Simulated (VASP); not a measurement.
# CaS in VASP: work function with PBEsol

Aim: the work function of CaS with PBEsol.

Everything below comes from runs of VASP 6.6.1. Logs are shortened: lines on timing, memory, paths and dates and some standing lists are left out, and cuts for length are marked.

## Step 1: The slab as given

The cell holds a slab with vacuum, 12 atoms: a = 3.988 Å, b = 3.988 Å, c = 28.101 Å, α = 90.00°, β = 90.00°, γ = 90.00°.

The cell was built by a generator and needn't be a form met in nature.

## Step 2: Work function, PBEsol

The input, INCAR:

```
PREC     = Accurate       # precision mode
ENCUT    = 520            # plane-wave cutoff, eV
EDIFF    = 1E-6           # SCF threshold, eV
ISMEAR   = 0              # smearing method
SIGMA    = 0.03           # smearing width, eV
LREAL    = False          # projectors in reciprocal space
LASPH    = True           # aspherical terms in the spheres
NELM     = 100            # most SCF steps
ALGO     = Normal         # electronic algorithm
ISIF     = 2              # what is computed and relaxed
LWAVE    = False          # write WAVECAR
LCHARG   = True           # write CHGCAR
LDIPOL   = True         
IDIPOL   = 3            
DIPOL    = 0.5 0.5 0.500
GGA      = PS             # functional
LVHAR    = True         
LVACPOTAV= True         
KPAR     = 4
```

The input, KPOINTS:

```
regular mesh
0
Gamma
  7 7 1
```

The input, POSCAR:

```
CaS                                     
1.0
    3.9883509300      0.0000000000      0.0000000000
    0.0000000000      3.9883509300      0.0000000000
    0.0000000000      0.0000000000     28.1009500000
  Ca              S             
     6     6
Direct
     0.0000000000000000    0.0000000000000000    0.2513690396441952
     0.5000000000000000    0.5000000000000000    0.3486233523172423
     0.0000000000000000    0.0000000000000000    0.4499102466790448
     0.5000000000000000    0.5000000000000000    0.5500897533209551
     0.0000000000000000    0.0000000000000000    0.6513766476827575
     0.5000000000000000    0.5000000000000000    0.7486309603558048
     0.5000000000000000    0.5000000000000000    0.2478003320211669
     0.0000000000000000    0.0000000000000000    0.3495827387188824
     0.5000000000000000    0.5000000000000000    0.4495515224095073
     0.0000000000000000    0.0000000000000000    0.5504484775904928
     0.5000000000000000    0.5000000000000000    0.6504172612811175
     0.0000000000000000    0.0000000000000000    0.7521996679788330
```

Potentials or basis: VASP PAW PBE potentials, release 64 (Ca_sv, S).

Launch:

```sh
> cat potpaw_PBE.64/Ca_sv/POTCAR potpaw_PBE.64/S/POTCAR > POTCAR
> mpirun -np 4 vasp_std > vasp.out
```

OUTCAR:

```text
PREC = Accurate
   ENCUT = 520
   EDIFF = 1E-6
   ISMEAR = 0
   LREAL = False
   LASPH = True
   NELM = 100
   ISIF = 2
   GGA = PS

 ion  position               nearest neighbor table
   1  0.000  0.000  0.251-   8 2.76   7 2.82   7 2.82   7 2.82   7 2.82
   2  0.500  0.500  0.349-   8 2.82   8 2.82   8 2.82   8 2.82   7 2.83   9 2.84
   3  0.000  0.000  0.450-   8 2.82   9 2.82   9 2.82   9 2.82   9 2.82  10 2.83
   4  0.500  0.500  0.550-  11 2.82  10 2.82  10 2.82  10 2.82  10 2.82   9 2.83
   5  0.000  0.000  0.651-  11 2.82  11 2.82  11 2.82  11 2.82  12 2.83  10 2.84
   6  0.500  0.500  0.749-  11 2.76  12 2.82  12 2.82  12 2.82  12 2.82
   7  0.500  0.500  0.248-   1 2.82   1 2.82   1 2.82   1 2.82   2 2.83
   8  0.000  0.000  0.350-   1 2.76   3 2.82   2 2.82   2 2.82   2 2.82   2 2.82
   9  0.500  0.500  0.450-   3 2.82   3 2.82   3 2.82   3 2.82   4 2.83   2 2.84
  10  0.000  0.000  0.550-   4 2.82   4 2.82   4 2.82   4 2.82   3 2.83   5 2.84
  11  0.500  0.500  0.650-   6 2.76   4 2.82   5 2.82   5 2.82   5 2.82   5 2.82
  12  0.000  0.000  0.752-   6 2.82   6 2.82   6 2.82   6 2.82   5 2.83

  LATTYP: Found a simple tetragonal cell.
 ALAT       =     3.9883509300
 C/A-ratio  =     7.0457566280

  Lattice vectors:

 A1 = (   3.9883509300,   0.0000000000,   0.0000000000)
 A2 = (   0.0000000000,   3.9883509300,   0.0000000000)
 A3 = (   0.0000000000,   0.0000000000,  28.1009500000)

Analysis of symmetry for initial positions (statically):
=====================================================================
 Subroutine PRICEL returns:
 Original cell was already a primitive cell.

 Routine SETGRP: Setting up the symmetry group for a
 simple tetragonal supercell.

 Subroutine GETGRP returns: Found 16 space group operations
 (whereof  8 operations were pure point group operations)
 out of a pool of 16 trial point group operations.

The static configuration has the point symmetry C_4v.
 The point group associated with its full space group is D_4h.

Analysis of symmetry for dynamics (positions and initial velocities):
=====================================================================
 Subroutine PRICEL returns:
 Original cell was already a primitive cell.

 Routine SETGRP: Setting up the symmetry group for a
 simple tetragonal supercell.

 Subroutine GETGRP returns: Found 16 space group operations
[... 122 lines left out ...]
   EMIN   =  10.00;   EMAX   =-10.00  energy-range for DOS
   EFERMI =   0.00;   METHOD = LEGACY
   ISMEAR =     0;   SIGMA  =   0.03  broadening in eV -4-tet -1-fermi 0-gaus
   EFERMI_NEDOS =   21; number of points for ismear=-14 and -15
   IALGO  =     38    algorithm
   IMIX   =      4    mixing-type and parameters
     AMIX     =   0.40;   BMIX     =  1.00
     AMIX_MAG =   1.60;   BMIX_MAG =  1.00
  volume/ion in A,a.u.               =      37.25       251.38
  Fermi-wavevector in a.u.,A,eV,Ry     =   0.980384  1.852656 13.077265  0.961152
  Thomas-Fermi vector in A             =   2.111309
   LORBIT       =      0    0 simple, 1 ext, 2 COOP (PROOUT), +10 PAW based schemes
   GGA     = PS    functional components
   LHFCALC =     F    Hartree Fock is set to
   AEXX    =    0.0000 exact exchange contribution
   IVDW    =     0    specifies the selected vdW correction
   LEPSILON=     F    determine dielectric tensor
   LRPA    =     F    only Hartree local field effects (RPA)
 non-spin polarized calculation
 Gauss-broadening in eV      SIGMA  =   0.03
  energy-cutoff  :      520.00
  volume of cell :      447.00
 maximum number of plane-waves:     12113
 NGX is ok and might be reduce to    30
   NGX = 15   NGY = 15   NGZ =105

 number of electron      95.9999991 magnetization

 dipolmoment           0.000000      0.000000     -0.000000 electrons x Angstroem

 Free energy of the ion-electron system (eV)
  ---------------------------------------------------
  ext. energy  EPLUGINS =         0.00000000
  ---------------------------------------------------
  free energy    TOTEN  =       -64.52111802 eV

  energy without entropy =      -64.52111802  energy(sigma->0) =      -64.52111802

 E-fermi :  -0.0387     XC(G=0):  -6.2314

 val. band max:       -0.2046164068   @ k =   0.0000   0.0000   0.0000
 cond. band min:       2.0347667093   @ k =   0.0000   0.0000   0.0000
 fundamental gap:      2.2393831160
 Fermi energy:        -0.0386694485

 k-point     1 :       0.0000    0.0000    0.0000
  band No.  band energies     occupation
      1     -39.3947      2.00000
      2     -39.3947      2.00000
      3     -39.0976      2.00000
      4     -39.0885      2.00000
      5     -39.0574      2.00000
      6     -39.0572      2.00000
[... 589 lines left out ...]
     56       4.9871      0.00000
     57       5.2512      0.00000

------------------------ aborting loop because EDIFF is reached ----------------------------------------

  FORCE on cell =-STRESS in cart. coord.  units (eV):
  Direction    XX          YY          ZZ          XY          YZ          ZX
  --------------------------------------------------------------------------------------
  -------------------------------------------------------------------------------------
  Total       -2.2439108     -2.2439108     -0.3590578      0.0000000      0.0000000      0.0000000
  in kB       -8.0428216     -8.0428216     -1.2869664      0.0000000      0.0000000      0.0000000
  external PRESSURE =      -5.7908699 kB  Pullay stress =       0.0000000 kB

 VOLUME and BASIS-vectors are now :
 -----------------------------------------------------------------------------
  energy-cutoff  :      520.00
  volume of cell :      447.00
      direct lattice vectors                 reciprocal lattice vectors
     3.988350930  0.000000000  0.000000000     0.250730193  0.000000000  0.000000000
     0.000000000  3.988350930  0.000000000     0.000000000  0.250730193  0.000000000
     0.000000000  0.000000000 28.100950000     0.000000000  0.000000000  0.035585986

 POSITION                                       TOTAL-FORCE (eV/Angst)
 -----------------------------------------------------------------------------------
      0.00000      0.00000      7.06371        -0.000000     -0.000000      0.004268
      1.99418      1.99418      9.79665        -0.000000     -0.000000      0.003811
      0.00000      0.00000     12.64291         0.000000      0.000000      0.003555
      1.99418      1.99418     15.45804        -0.000000     -0.000000     -0.003555
      0.00000      0.00000     18.30430        -0.000000      0.000000     -0.003811
      1.99418      1.99418     21.03724        -0.000000     -0.000000     -0.004268
      1.99418      1.99418      6.96342         0.000000     -0.000000      0.007308
      0.00000      0.00000      9.82361        -0.000000      0.000000      0.003209
      1.99418      1.99418     12.63282        -0.000000      0.000000      0.003721
      0.00000      0.00000     15.46813        -0.000000     -0.000000     -0.003721
      1.99418      1.99418     18.27734         0.000000     -0.000000     -0.003209
      0.00000      0.00000     21.13753        -0.000000      0.000000     -0.007308
 -----------------------------------------------------------------------------------
    total drift:                                0.000000      0.000000      0.000000

  FREE ENERGIE OF THE ION-ELECTRON SYSTEM (eV)
  ---------------------------------------------------
  free  energy   TOTEN  =       -64.5211180219 eV

  energy  without entropy=      -64.5211180219  energy(sigma->0) =      -64.52111802

 vacuum level on the upper side and lower side of the slab         4.652         4.652
```

OSZICAR:

```text
N       E                     dE             d eps       ncg     rms          rms(c)
DAV:   1     0.927465085903E+03    0.92747E+03   -0.45241E+04  1260   0.148E+03
DAV:   2     0.169018069604E+02   -0.91056E+03   -0.88826E+03  1426   0.414E+02
DAV:   3    -0.595559122856E+02   -0.76458E+02   -0.75487E+02  1580   0.971E+01
[... 17 lines left out ...]
DAV:  21    -0.645210986941E+02   -0.33286E-04   -0.37372E-06  1072   0.548E-03    0.289E-03
DAV:  22    -0.645211082900E+02   -0.95959E-05   -0.62512E-07   888   0.201E-03    0.155E-03
DAV:  23    -0.645211152705E+02   -0.69805E-05   -0.42338E-07   848   0.131E-03    0.655E-04
DAV:  24    -0.645211176055E+02   -0.23350E-05   -0.13403E-07   807   0.903E-04    0.400E-04
DAV:  25    -0.645211180219E+02   -0.41644E-06   -0.49031E-08   808   0.578E-04
   1 F= -.64521118E+02 E0= -.64521118E+02  d E =-.355422E-16
```

Run time: 2.5 min. Hardware: 4 MPI ranks of Intel Xeon Platinum 8488C (Sapphire Rapids), shared host; peak memory 0.52 GiB.

What came out:

```yaml
Free_energy: -64.5211 eV
Largest_force: 0.007 eV/Å
Band_gap_on_the_k_mesh: 2.24 eV, direct
Ionisation_potential_of_the_upper_face: 4.86 eV
```

Forces in eV/Å, atoms in the order of the input:
```
Ca   0.000  0.000  0.004
Ca   0.000  0.000  0.004
Ca   0.000  0.000  0.004
Ca   0.000  0.000 -0.004
Ca   0.000  0.000 -0.004
Ca   0.000  0.000 -0.004
S    0.000  0.000  0.007
S    0.000  0.000  0.003
S    0.000  0.000  0.004
S    0.000  0.000 -0.004
S    0.000  0.000 -0.003
S    0.000  0.000 -0.007
```

Levels at points of the mesh, in eV from the valence-band top:
| k point | band 46 | band 47 | band 48 | band 49 | band 50 | band 51 |
| --- | --- | --- | --- | --- | --- | --- |
| (0.00, 0.00, 0.00) | -0.08 | 0.00 | 0.00 | 2.24 | 2.43 | 2.77 |

Caveat: the PAW data sets were made with another functional, which shifts forces and pressure a little. As with any semilocal functional, this PBEsol gap is likely too small.
